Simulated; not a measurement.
The cell of BF is invented: species swapped into a database cell of BaSi (Cmcm, No. 63), with F on the Ba sites and B on the Si sites. Its size is a rough estimate.

```yaml
crystal:
  lattice:
    - [1.82060, -4.35053, 0.00000]
    - [1.82060, 4.35053, 0.00000]
    - [0.00000, 0.00000, 2.97757]
  atoms:
    - { symbol: B, position: [0.44286, 0.55714, 0.25000] }
    - { symbol: B, position: [0.55714, 0.44286, 0.75000] }
    - { symbol: F, position: [0.14011, 0.85989, 0.25000] }
    - { symbol: F, position: [0.85989, 0.14011, 0.75000] }
```

Theory: DFT PBE, scalar-relativistic, plane waves, PAW. Cutoff 420 eV, Gaussian smearing, Γ-centred meshes. Cell and atoms relax first on a coarse mesh, the cell is then made exact in the group found at 0.06 to 0.08 Å, and last on a converged mesh; the steps can't lower the symmetry of their start. No spin polarisation.

A guess keeps its type if space group and coordination stay and the shape of the cell changes little (axis ratios within about 15 %, angles within 6°); the volume may change.

Question: Will the relaxed cell still be of the starting type?

Answer: It doesn't keep its type. The symmetry stays Cmcm (No. 63). The volume per atom shrinks by 5.6 %, from 11.8 to 11.1 Å³. The shortest distance goes from 1.79 Å (B–B) to 1.58 Å (B–F). Counting neighbours within 15 % of an atom's shortest distance, the start has B 2, F 7 and the end B 4, F 2. In detail, at the end around B lie 2 F at 1.58 Å and 2 B at 1.74 Å; F has 2 B at 1.58 Å.

```xyz
4
Lattice="1.2174 -5.9284 0.0000 1.2174 5.9284 0.0000 0.0000 0.0000 3.0855" Properties=species:S:1:pos:R:3 pbc="T T T"
B     1.2174   -0.4043    0.7714
B     1.2174    0.4043    2.3141
F     1.2174    4.5185    0.7714
F     1.2174   -4.5185    2.3141
```

The zero of energy is the elements' standard structures at the same level (F₂ as a molecule); no fitted shifts are applied.

Question: At what energy does it end?

Answer: −1.234 eV/atom.

The last run used a 12×12×10 mesh (in the run's order of axes) for its 4-atom cell and Gaussian smearing of 0.02 eV. Weakly bound directions are ill-defined at this level, which has no dispersion term. Symmetry constrained the relaxation, so the result can be a saddle point. Another cell of the same search, in P-1, lies 208 meV/atom lower, so this cell isn't the stable form at this level.

Timing: 4 of the runs behind this (inputs of 4 to 8 atoms; 1 unconverged or failed) lasted 32 s to 5.2 min of wall time each, on one thread of Intel Xeon Platinum 8375C (Ice Lake). Launch command: `dft run input.yaml --threads 1 --pin off --max-ram 2560MiB --backend cpu --events-out ev --progress --plain --runs-dir out`. The hosts were shared, so the times are rough. The program was a development build.
